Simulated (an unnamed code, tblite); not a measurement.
# SrBrF with GFN2-xTB from a Python script

These are simulated results from tblite 0.8.0, not measurements. The cell was built from a prototype and was relaxed with r2SCAN in plane waves (unnamed code). It may be hypothetical. It is a single sheet, repeated along a and b, with vacuum along c. All runs are without spin polarisation.

The sheet's in-plane cell has a = 3.962 Å, b = 3.962 Å (γ = 120.0°), and its outermost atoms lie 3.03 Å apart along the normal. Around Sr lie 3 F at 2.52 Å and 3 Br at 3.02 Å; around F lie 3 Sr at 2.52 Å and 1 Br at 3.03 Å; around Br lie 3 Sr at 3.02 Å and 1 F at 3.03 Å.

tblite solves periodic systems at the zone centre alone, so the script builds a cluster of 3×3×1 conventional cells (27 atoms), which folds in a coarse mesh of k points.

Input script:

```python
import json
from ase import Atoms
from ase.build import make_supercell
from ase.units import Bohr, GPa, Hartree
from tblite.interface import Calculator

atoms = Atoms(['Sr', 'F', 'Br'],
              cell=[[3.962269, 0.0, -0.0], [-1.981135, 3.431426, 0.0], [-0.0, -0.0, 30.72112]],
              scaled_positions=[[0.333333, 0.666667, 0.302875], [0.666667, 0.333333, 0.337375], [0.666667, 0.333333, 0.238624]],
              pbc=True)
cluster = make_supercell(atoms, [[3, 0, 0], [0, 3, 0], [0, 0, 1]])
calc = Calculator('GFN2-xTB', cluster.numbers, cluster.positions / Bohr, lattice=cluster.cell[:] / Bohr, periodic=cluster.pbc)
calc.set('temperature', 0.02 / Hartree)
calc.set('max-iter', 150)
res = calc.singlepoint()
levels = res.get('orbital-energies') * Hartree
nv = round(res.get('orbital-occupations').sum() / 2)
cells = len(cluster) // len(atoms)
out = {'energy_per_cell': res.get('energy') * Hartree / cells, 'homo': levels[nv - 1], 'lumo': levels[nv],
       'stress': (-res.get('virial') * Hartree / cluster.get_volume() / GPa).tolist(), 'charges': res.get('charges')[:len(atoms)].tolist(), 'electrons': 2 * nv / cells}
json.dump(out, open('results.json', 'w'))
for key, value in out.items():
    print(key, value)
```

Command: `python run.py`.

The log:

```
------------------------------------------------------------
  cycle        total energy    energy error   density error
------------------------------------------------------------
      1     -81.45435807455  -8.1473378E+01   4.8992847E-01
      2     -84.71558418139  -3.2612261E+00   1.0369625E+00
      3     -84.59451991933   1.2106426E-01   1.1280893E+00
      4     -82.93169412997   1.6628258E+00   1.1014718E+00
      5     -79.60259311469   3.3291010E+00   1.8675928E+00
      6     -85.31284709418  -5.7102540E+00   3.1178575E-01
      7     -85.34307298657  -3.0225892E-02   6.2931996E-02
      8     -85.33556097213   7.5120144E-03   9.8244586E-02
      9     -85.34627394355  -1.0712971E-02   5.6799446E-02
     10     -85.34064211310   5.6318305E-03   6.2323779E-02
     11     -85.35059105639  -9.9489433E-03   1.7057918E-02
     12     -85.35097321665  -3.8216027E-04   1.0662226E-02
     13     -85.35097921501  -5.9983543E-06   9.4364742E-03
     14     -85.35102863850  -4.9423491E-05   7.7644879E-03
     15     -85.35101351053   1.5127969E-05   8.2512098E-03
     16     -85.35108003289  -6.6522357E-05   5.3729300E-03
     17     -85.35113659138  -5.6558488E-05   7.6412172E-04
     18     -85.35113688742  -2.9604783E-07   4.2005340E-04
     19     -85.35113697810  -9.0681610E-08   1.2116715E-05
------------------------------------------------------------

energy_per_cell -258.0580817699831
homo -12.587704609108318
lumo -9.774500471749501
stress [[0.41834466884686955, -7.078687358077211e-06, 3.2047285621555915e-06], [-7.078687358065164e-06, 0.4183360948222822, -1.691278603222526e-06], [3.2047285621429026e-06, -1.6912786032169863e-06, -0.3260908113288196]]
charges [0.6905627160183438, -0.45955729340364315, -0.23100423977747864]
electrons 16.0
```

The cycle table is in hartree for the whole cluster, and the lines after it are in eV (the energy for one cell). The printed stress is in GPa and positive in compression, and the pressure is its mean diagonal, here averaged over the vacuum too.

GFN2-xTB gives a gap of 2.81 eV. On the same cell, plane-wave PBE (unnamed code, 12×12×1 k points and the special points) gives a gap of 3.57 eV and r2SCAN a gap of 4.07 eV; on shared hosts these took about 17 and 45 core-seconds on the 3-atom cell. Semilocal gaps usually lie below measured ones. xTB was fitted to molecules, so gaps, charges and pressures of solids can be far off, and the gap also depends on the size of the cluster.

xTB was fitted mostly to molecules, and a small cluster samples few k points, so gaps, pressures and kinks along a curve can be far from a solid's.

The runs are scalar-relativistic, without spin-orbit coupling.
